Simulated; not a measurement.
## What DFT gives for ScInAg

```xyz
9
Lattice="3.4451 6.0747 0.0691 -3.5352 6.1267 -0.0812 0.0921 -0.0043 4.3379" Properties=species:S:1:pos:R:3 pbc="T T T"
Sc    0.3291    5.9705    2.0807
Sc   -1.9921    8.6522    2.0323
Sc    1.3650    9.6544    2.0227
Ag   -1.5704    6.2900    4.2462
Ag    2.5163    4.6063    0.2419
Ag    2.6689    7.5687    4.2360
In   -0.1205    8.1751    4.1985
In   -0.1173    4.1016    4.1921
In    0.0807   11.7711    2.2833
```

Method: r2SCAN, no spin polarisation; PAW, plane waves to 500 eV, 3×3×4 Γ-centred mesh, fermi-dirac occupations (width 0.1 eV), atoms fixed.

**Forces.** The largest is on In9: 3.86 eV/Å, components (-1.42, 3.59, -0.01). It makes 169° with the line to a nearest neighbour, Sc3 at 2.49 Å, pointing away from it.
**Stress.** The pressure is 7.8 GPa (compression positive), so with the atoms held at these fractions the cell would first expand; the forces are large, so a full relaxation may end otherwise. The principal stresses 3.3, 8.1, 12.1 GPa differ, so its shape would change too.
**Contacts.** Ag–In at 2.38 Å: least valence density 0.55 e/Å³ and ELF 0.22 there. Sc–In at 2.49 Å: least valence density 0.37 e/Å³ and ELF 0.21 there. Sc–Ag at 2.90 Å: least valence density 0.19 e/Å³ and ELF 0.16 there. These are pseudo-fields; inside the PAW spheres they differ from the all-electron ones.
**At the Fermi level.** It is a metal, with about 6 states/eV a cell as the mean within 0.25 eV of the Fermi level, mostly Sc d (54 %) and In p (33 %).

Origin: a known structure type with other elements, at an estimated volume, so it need not be a known compound. Caveats: the k mesh is coarse if the cell is a metal; atoms or cell far from equilibrium.

Time and hardware: the run behind this (9 atoms in its input) took 39 s (wall time) on one thread (processor not recorded). The program was a development build.
